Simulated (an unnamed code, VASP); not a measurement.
**ZnS in VASP and in the unnamed code**

```
Zn S
1.0
     3.94728    0.00000    0.00000
    -1.97364    3.35142    0.00000
     0.00000    0.00000   28.00000
Zn S
1 1
Direct
  0.33201 0.66403 0.50001
  0.66799 0.33597 0.49999
```

Change from the starting cell: strain along x +0.020, atoms relaxed.

Alike in both runs: functional PBE; dispersion D3(BJ); k mesh 9 × 9 × 1; occupations gaussian, width 0.02 eV; no spin polarisation.

The unnamed code relaxed the structure, and its values are those at the end. VASP's run is a single point on that final structure, the one shown.

|  | VASP | unnamed code |
| --- | --- | --- |
| version | VASP 6.6.1 | unnamed code |
| potentials or method | VASP PAW PBE potentials, release 64 (Zn, S) | scalar-relativistic, plane waves, PAW |
| plane-wave cutoff (eV) | 520 | 420 |
| valence electrons in the cell | 18 | 18 |

VASP gave:

| Item | Value |
| --- | --- |
| gap on the k mesh at the Fermi level (eV) | 2.42 |
| least direct gap on the mesh (eV) | 2.42 |

Question: Which values does the unnamed code return?

Answer: gap on the k mesh at the Fermi level (eV): 2.41; least direct gap on the mesh (eV): 2.41.

The unnamed code warned: «stress_scf_threshold_loose».
